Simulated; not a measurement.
A series in volume per atom on LaSe

All results are calculated. Plane-wave density functional theory, PAW datasets, Gaussian smearing 0.05 eV: one cell with all forces under 0.002 eV/angstrom; stress (xx yy zz yz xz xy) and pressure positive in compression; spin moments; energy counted from the lowest of this functional's runs near zero pressure.

Cell of the first row (space group Fm-3m, No. 225):
```
cell vectors (Å)
   0.0000     2.9820     2.9820
   2.9820     0.0000     2.9820
   2.9820     2.9820     0.0000
atoms (fractions of the cell vectors)
La  0.50000  0.50000  0.50000
Se  0.00000  0.00000  0.00000
```

Settings of every row: functional BLYP; exact exchange fraction 0; fraction rule fixed; exchange screening 0 Å⁻¹; dispersion D3(BJ); spin treatment none; moment partition spheres; spin axis none; wave cutoff 420 eV; k mesh 6x6x6; SCF start atoms; lower state search light; symmetry use detected.

Atom first moment, atom hubbard u: 0 on all atoms.

Limits: no spin-orbit coupling, which matters for these elements.

```csv
row,volume per atom (Å³),energy above zero pressure cell (meV per atom),dispersion energy (meV per atom),pressure (GPa)
1,26.517,10.88,-1075.1,3.3
2,27.069,2.6,-1051.9,1.56
3,27.543,0.05,-1032.9,0.21
4,27.622,0,-1029.8,0
5,27.653,0.01,-1028.5,-0.08
6,28.174,2.47,-1008.5,-1.39
7,28.727,?,?,?
```

Question: what energy above zero pressure cell and dispersion energy should row 7 give?

Worked fit of energy above zero pressure cell. Take u = (V_r/V)^(2/3) − 1 with V_r = 27.582 Å³ an atom, which is twice the finite (Eulerian) strain; such expansions in the strain, on which the Birch-Murnaghan equation of state is built, carry the rest volume and the bulk modulus. The shown rows have u = 0.0266, 0.01259, 0.00094, -0.00097, -0.00171, -0.01406. Least squares give energy above zero pressure cell = 0.012 + 24.95 × u + 14283 × u² + 5230 × u³ meV per atom; a parabola predicts inner rows, each left out in turn, worse (root mean square 0.015 against 0.0086 meV per atom). All shown rows lie on it to the printed digit. Its lowest point lies at u = -0.0009, or V = 27.62 Å³ an atom, and the curvature there gives the bulk modulus at fixed shape and fractions, B = (4/9)(1 + u)² E″(u)/V = 73.5 GPa. The withheld row has u = -0.02675, so the fit gives 0.012 + 24.95 × (-0.02675) + 14283 × (-0.02675)² + 5230 × (-0.02675)³ = 9.46 meV per atom.

The calculation gave 9.47 meV per atom. The fit lies 0.01 meV per atom (0.092 % of the column's range) below it, one unit of the last digit. This row lies beyond the range of the fit.

Worked fit of dispersion energy. Take u = (V_r/V)^(2/3) − 1 with V_r = 27.582 Å³ an atom, which is twice the finite (Eulerian) strain; such expansions in the strain, on which the Birch-Murnaghan equation of state is built, carry the rest volume and the bulk modulus. The shown rows have u = 0.0266, 0.01259, 0.00094, -0.00097, -0.00171, -0.01406. Least squares give dispersion energy = −1031.33 − 1630.6 × u − 540 × u² meV per atom; a straight line predicts inner rows, each left out in turn, worse (root mean square 0.1 against 0.062 meV per atom). The rows lie off it by 0.0, 0.0, 0.0, -0.1, 0.0, 0.0. The withheld row has u = -0.02675, so the fit gives −1031.33 − 1630.6 × (-0.02675) − 540 × (-0.02675)² = -988.1 meV per atom.

The calculation gave -988.2 meV per atom. The fit lies 0.1 meV per atom (0.12 % of the column's range) above it, one unit of the last digit. This row lies beyond the range of the fit.

The other values of row 7: pressure -2.63 GPa.

Run times: 7 timed runs behind this (inputs of 2 atoms) took 0.43 to 0.46 s of wall time each (median 0.44 s), on 4 threads of Intel Xeon Platinum 8488C (Sapphire Rapids). Launch command: `dft run input.yaml --threads 4 --pin off --max-ram 6144MiB --backend cpu --events-out ev --progress --plain --runs-dir out`. The hosts were shared, and the program was a development build.
